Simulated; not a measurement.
## Relaxing zinc (simple cubic)

Theory: DFT, RPBE, plane waves (420 eV) with PAW, scalar-relativistic. (PAW data from PBE, frozen cores regenerated.)

k-point mesh 12×12×12, Fermi-Dirac smearing 0.1 eV, no spin polarisation. Cell and atoms relax.

Starting structure:

```yaml
crystal:
  lattice:
    - [2.5420818099, 0.0, 0.0]
    - [0.0, 2.5420818099, 0.0]
    - [0.0, 0.0, 2.5420818099]
  atoms:
    - { symbol: Zn, position: [0.0, 0.0, 0.0] }
hamiltonian:
  xc: rpbe
  pseudopotentials:
    kind: paw
    paw:
      Zn: "pseudopotentials/Zn.paw"
basis:
  ecutwfc: 420
  fft_grid_basis: typed
kpoints:
  mp_grid: { grid: [12, 12, 12], shift: [0, 0, 0] }
magnetization:
  spin_polarized: false
scf:
  occupations: { method: fermi_dirac, width: 0.1 }
relax:
  max_steps: 60
  f_tol: 0.01
  cell: {}
```

Problem. What cell does the relaxation end in?

Solution. Pm-3m with a = 2.676 Å; 19.15 Å³ per atom against 16.43 at the start (16.6 %).

Problem. How much energy does the relaxation gain?

Solution. 66.0 meV per atom.

The RPBE relaxation behind this took 1.5 s (wall time) on 2 threads (processor not recorded). The program was a development build.
